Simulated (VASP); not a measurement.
Write the native input for VASP 6.6.1 that does the following.

| Item | Value |
| --- | --- |
| Task | single point |
| Functional | LDA |
| Potentials or basis | VASP PAW LDA potentials, release 64 (Mg, Se) |
| Cutoff | 520 eV |
| k mesh | 6 × 4 × 6 |
| Occupations | gaussian, width 0.02 eV |
| Spin | no spin polarisation |
| Dipole correction | no |
| Further INCAR settings | ALGO = Normal; EDIFF = 1e-06; NBANDS = 16 |

The structure of MgSe lies in POSCAR:

```
MgSe
1.0
    4.1516110704      0.0000000000      0.0000000000
    0.0000000000      5.8712647485      0.0000000000
    0.0000000000      0.0000000000      4.1516110704
Mg Se
2 2
Direct
    0.0000000000      0.0000000000      0.0000000000
    0.5000000000      0.5000000000      0.4999899000
    0.5000000000      0.2500000000      0.0000000000
    0.0000000000      0.7500000000      0.4999899000
```

The cell was built by a generator and needn't be a form met in nature.

The input as run:

INCAR

```
SYSTEM = MgSe
  ALGO = Normal
  EDIFF = 1E-6
  ENCUT = 520
  GGA = CA
  ISIF = 2
  ISMEAR = 0
  LASPH = .TRUE.
  LCHARG = .TRUE.
  LELF = .TRUE.
  LREAL = .FALSE.
  LVHAR = .TRUE.
  LWAVE = .FALSE.
  NBANDS = 16
  NELM = 100
  PREC = Accurate
  SIGMA = 0.02
```

KPOINTS

```
k-points
0
G
  6 4 6
  0 0 0
```

Potentials or basis: VASP PAW LDA potentials, release 64 (Mg, Se).

Run with:

```console
$ cat potpaw_LDA.64/Mg/POTCAR potpaw_LDA.64/Se/POTCAR > POTCAR
$ mpirun -np 1 vasp_std > vasp.out
```

Results of the run:

* Pressure: -0.1 GPa
* Band gap on the k mesh: 2.57 eV

Run time: 76 s on 1 thread of Intel(R) Xeon(R) Platinum 8488C (Sapphire Rapids), with other jobs on the host, peak memory 0.22 GiB.
